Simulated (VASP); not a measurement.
Write the native input for VASP 6.6.1 that does the following.

```yaml
Task: single point
Functional: PBEsol
Dispersion: D4
Potentials_or_basis: VASP PAW PBE potentials, release 64 (C)
Cutoff: 520 eV
k_mesh: 15 × 15 × 1
Occupations: gaussian, width 0.04 eV
Spin: no spin polarisation
Dipole_correction: yes
Further_INCAR_settings: ALGO = Normal; EDIFF = 1e-06; NBANDS = 11
```

The structure of C lies in POSCAR:

```
C
1.0
    2.4568680495      0.0000000000      0.0000000000
   -1.2284340248      2.1277101446      0.0000000000
    0.0000000000      0.0000000000     20.8454577550
C
2
Direct
    1.0000000000      0.0000000000      0.6188486281
    0.3333333333      0.6666666667      0.6199308308
```

The cell was built by a generator and needn't be a form met in nature.

One way to write it, as run:

INCAR

```
SYSTEM = C
ALGO = Normal
DIPOL = 0.5 0.5 0.619
EDIFF = 1E-6
ENCUT = 520
GGA = PS
IDIPOL = 3
ISIF = 2
ISMEAR = 0
IVDW = 13
LASPH = .TRUE.
LCHARG = .TRUE.
LDIPOL = .TRUE.
LELF = .TRUE.
LREAL = .FALSE.
LVACPOTAV = .TRUE.
LVHAR = .TRUE.
LWAVE = .FALSE.
NBANDS = 11
NELM = 100
PREC = Accurate
SIGMA = 0.04
```

KPOINTS

```
k-points
0
G
  15 15 1
  0 0 0
```

Potentials or basis: VASP PAW PBE potentials, release 64 (C).

Launch:

```bash
$ cat potpaw_PBE.64/C/POTCAR > POTCAR
$ mpirun -np 1 vasp_std > vasp.out
```

Results of the run:

```yaml
Largest_force: 0.382 eV/Å
Band_gap_on_the_k_mesh: none (metal or under the smearing width)
Dispersion_energy_per_atom: -0.049 eV
Work_function_of_the_upper_face: 4.30 eV
Work_function_of_the_lower_face: 4.30 eV
```

Caveat: the PAW data sets were made with another functional, which shifts forces and pressure a little.

Wall time 32 s on 1 thread of AMD EPYC 7R13 Processor (Zen 3), with other jobs on the host, peak memory 0.17 GiB.
